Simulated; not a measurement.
Method: DFT PBE, scalar-relativistic, plane waves, PAW. All cells share a 420 eV cutoff and Γ-centred k meshes spaced at most about 0.3 Å⁻¹ (about 0.25 or finer for metals, 2π included). No spin polarisation.

Each guess is relaxed in cell and atoms at zero pressure, on a coarse mesh first where it starts far from rest and then on a converged one. The steps can't lower the symmetry of the start, but it can rise. Energies are static (0 K, no zero-point motion).

Two unrelaxed guesses for Hf₂SeS₃:

A.

```xyz
6
Lattice="6.4279 0.0000 0.0000 -3.2140 5.5668 0.0000 0.0000 0.0000 4.0753" Properties=species:S:1:pos:R:3 pbc="T T T"
Hf    0.0000    3.7112    2.0376
Hf    3.2140    1.8556    2.0376
Se    0.0000    0.0000    0.0000
S     3.2140    0.0000    2.0376
S    -1.6070    2.7834    2.0376
S     1.6070    2.7834    2.0376
```

B.

```xyz
6
Lattice="6.2966 0.0000 0.0000 -3.1483 5.4530 0.0000 0.0000 0.0000 3.9401" Properties=species:S:1:pos:R:3 pbc="T T T"
Hf    0.0000    3.6354    0.0000
Hf    3.1483    1.8176    0.0000
Se    0.0000    0.0000    0.0000
S     3.1483    0.0000    1.9700
S     1.5742    2.7265    1.9700
S    -1.5741    2.7265    1.9700
```

**Question.** Where do they end, and which end is lower?

**Answer.** B ends lower, by 0.73 eV/atom. A: P6/mmm at 24.3 Å³/atom → P6/mmm at 32.8 Å³/atom; B: P6/mmm at 22.5 Å³/atom → P6/mmm at 21.1 Å³/atom. Counting S or Se atoms around Hf (for each partner element, those within 1.25 times its shortest distance or 1.15 times the sum of covalent radii, where it is the nearest in units of that sum or under 1.3; a plus sign parts groups by distance over the sum of covalent radii), the end of A has Hf 3 and the end of B has Hf 6+3. End of A. Conventional cell: a = 8.192 Å, c = 3.390 Å. Hf has 3 S at 2.36 Å; around Se lie 2 Se at 3.39 Å (long against covalent radii, as for large ions); S has 2 Hf at 2.36 Å. End of B. Conventional cell: a = 6.597 Å, c = 3.364 Å. Hf is surrounded by 6 S at 2.54 Å, 2 Hf at 3.36 Å, 3 Hf at 3.81 Å and 3 Se at 3.81 Å; Se has 2 Se at 3.36 Å, 12 S at 3.70 Å and 6 Hf at 3.81 Å; S is surrounded by 4 Hf at 2.54 Å, 6 S at 3.30–3.36 Å and 4 Se at 3.70 Å.

Ends held by symmetry can be saddle points. Neither end is the lowest form computed: that has space group P-4m2 (No. 115) and lies 106 meV/atom below the better end. These runs have no spin–orbit coupling, which can matter for Hf. Some candidate types were left out of the draw beforehand, so a known form may be missing.
